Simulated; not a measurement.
## TaN: the effect of functional

Crystal: TaN.

```
Ta N
1.0
     0.00000    2.49114    2.49114
     2.49114    0.00000    2.49114
     2.49114    2.49114    0.00000
Ta N
1 1
Direct
  0.00000 0.00000 0.00000
  0.25000 0.25000 0.25000
```

The cell comes from a database or a generator and needn't be the stable form of this composition.

Alike in all runs:

| Quantity | Value |
| --- | --- |
| Program | unnamed code |
| Potentials or basis | built-in PAW |
| k mesh | 5 × 5 × 5 |
| Occupations | fermi-dirac, width 0.05 eV |
| Spin | no spin polarisation |

```tsv
functional	cutoff	pressure (GPa)
LDA	420 eV (not typed: the program's choice for these potentials)	-34.9
PBEsol	420 eV (not typed: the program's choice for these potentials)	-31.2
r2SCAN	500 eV (not typed: the program's choice for these potentials)	-29.7
HSE06	420 eV (not typed: the program's choice for these potentials)	-31.5
PBE0	420 eV (not typed: the program's choice for these potentials)	-31.7
r2SCAN0	500 eV (not typed: the program's choice for these potentials)	?
```

Question: What does the run with functional r2SCAN0 give?

Answer: Pressure -33.7 GPa.

Caveats: all runs use coarse meshes; the pressure on the cell as given is tens of GPa; the PAW data sets come from PBE, with cores solved anew for the run's functional, which leaves a small shift of forces and pressure; the thresholds are loose for stress (some runs).

Wall-clock times with 2 atoms in the input: PBEsol band structure, 1.4 s; LDA band structure, 1.9 s; r2SCAN band structure, 3.2 s; PBE0 single point, 11 s; r2SCAN0 single point, 14 s; HSE06 band structure, 1.7 min. They ran on 2 threads of Intel Xeon Platinum 8375C (Ice Lake). The times give a sense of scale, and aren't a controlled comparison. The hosts were shared, so the times are rough. The program was a development build.
